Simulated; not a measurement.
Level of theory: DFT PBE, scalar-relativistic, plane waves, PAW. All cells share a 420 eV cutoff and Γ-centred k meshes spaced at most about 0.3 Å⁻¹ (about 0.25 or finer for metals, 2π included). Spin is collinear in cells that carry moments; the others ran without spin or lost their moments.

Temperature and zero-point effects are left out.

**Question.** Which of these relaxed structures of MoH3 is the lowest in energy?
1.
(no moments)
```
CELL_PARAMETERS angstrom
-1.50206 1.50206 2.57604
1.50206 -1.50206 2.57604
1.50206 1.50206 -2.57604
ATOMIC_POSITIONS crystal
H 0.50000 0.50000 0.00000
H 0.25000 0.75000 0.50000
H 0.75000 0.25000 0.50000
Mo 0.00000 0.00000 0.00000
```

2.
(parallel moments up to 0.8 μB)
```
CELL_PARAMETERS angstrom
3.63297 0.00000 0.00000
0.00000 3.63297 0.00000
0.00000 0.00000 3.63297
ATOMIC_POSITIONS crystal
H 0.50000 0.25000 0.00000
H 0.50000 0.75000 0.00000
H 0.25000 0.00000 0.50000
H 0.75000 0.00000 0.50000
H 0.00000 0.50000 0.25000
H 0.00000 0.50000 0.75000
Mo 0.50000 0.50000 0.50000
Mo 0.00000 0.00000 0.00000
```

3.
(no moments)
```
CELL_PARAMETERS angstrom
-1.59050 1.59050 5.66119
1.59050 -1.59050 5.66119
1.59050 1.59050 -5.66119
ATOMIC_POSITIONS crystal
H 0.83702 0.83702 0.00000
H 0.65325 0.65325 0.00000
H 0.34675 0.34675 0.00000
H 0.16298 0.16298 0.00000
H 0.25000 0.75000 0.50000
H 0.00000 0.00000 0.00000
Mo 0.41685 0.91685 0.50000
Mo 0.08315 0.58315 0.50000
```

4.
(parallel moments up to 0.6 μB)
```
CELL_PARAMETERS angstrom
2.91668 0.00000 0.00000
0.00000 2.91668 0.00000
0.00000 0.00000 2.91668
ATOMIC_POSITIONS crystal
H 0.50000 0.00000 0.00000
H 0.00000 0.50000 0.00000
H 0.00000 0.00000 0.50000
Mo 0.50000 0.50000 0.50000
```

**Answer.** 3. The next of these, cell 4, lies 190 meV/atom higher. Forms: cell 3 I-4m2; cell 4 Cu3Au (L1_2) type, Pm-3m; cell 2 A15 type, Pm-3n; cell 1 TiAl3 (D0_22) type, I4/mmm. Counting H atoms around Mo (those within 1.25 times the shortest such distance or 1.15 times the sum of covalent radii): cell 3 has Mo 7; cell 4 has Mo 12; cell 2 has Mo 12; cell 1 has Mo 12. Origin: cell 1, cell 2 and cell 4, invented; cell 3, invented, then shaken at random and relaxed again. Shaken at random and relaxed again, cell 4 came back. Even the lowest of the cells shown lies +0.13 eV/atom against the elements.

For metals, differences of a few meV/atom aren't resolved. With hydrogen, zero-point motion can shift such differences by 10 meV/atom or more. Another magnetic order may lie lower. Cells without such a test can be saddle points. Some candidate types were left out of the draw beforehand, so a known form may be missing.
